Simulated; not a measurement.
## Ba3Be: from a trial structure to a relaxed crystal

These are results of DFT PBE, scalar-relativistic, plane waves, PAW, not measurements. Cutoff 420 eV, Γ-centred k mesh, Gaussian smearing, no spin polarisation in the final step.

The start puts Ba3Be on the Li3N structure type (P6/mmm, No. 191), with Be in place of N, Ba in place of Li, at a guessed volume.

```yaml
crystal:
  lattice:
    - [5.16842, 0.00000, 0.00000]
    - [-2.58421, 4.47598, 0.00000]
    - [0.00000, 0.00000, 5.45473]
  atoms:
    - { symbol: Ba, position: [0.00000, 0.00000, 0.50000] }
    - { symbol: Ba, position: [0.33333, 0.66667, 0.00000] }
    - { symbol: Ba, position: [0.66667, 0.33333, 0.00000] }
    - { symbol: Be, position: [0.00000, 0.00000, 0.00000] }
```

Cell and atoms relax at zero pressure; the relaxation can't lower the symmetry of the start. After a coarse first stage the cell is made exact in the group found at 0.06 Å.

Energies over the elements count from the elements' standard structures at the same level, with no empirical corrections.

Describe the relaxed structure.

It keeps P6/mmm (No. 191). The result has the Li3N structure. Conventional cell: a = 6.268 Å, c = 5.971 Å. Around Ba on Wyckoff site b (1 atom of the primitive cell) lie 2 Be at 2.99 Å; Ba on Wyckoff site c (2 atoms of the primitive cell) has 3 Ba at 3.62 Å and 3 Be at 3.62 Å; around Be lie 2 Ba at 2.99 Å and 6 Ba at 3.62 Å.

```
Ba Be
1.0
     6.26801    0.00000    0.00000
    -3.13400    5.42825    0.00000
     0.00000    0.00000    5.97130
Ba Be
3 1
Cartesian
  0.0000 0.0000 2.9857
  0.0000 3.6188 0.0000
  3.1340 1.8094 0.0000
  0.0000 0.0000 0.0000
```

What are its volume, energy, density and gap?

The volume per atom is 50.79 Å³, the density is 3.44 g/cm³ and the energy over the elements is 0.48 eV/atom. The gap on the 12×12×8 mesh is 0 eV (a metal).

The final run used a 12×12×8 mesh on its 4-atom cell and 0.10 eV smearing. For metals, differences of a few meV/atom aren't resolved. Symmetry constrained the relaxation, so the result can be a saddle point. The steps took roughly 70 core-seconds in all.

Cost: 3 runs of about 1.2 core-minutes in all, on Intel Xeon 6975P-C (Granite Rapids) (shared hosts).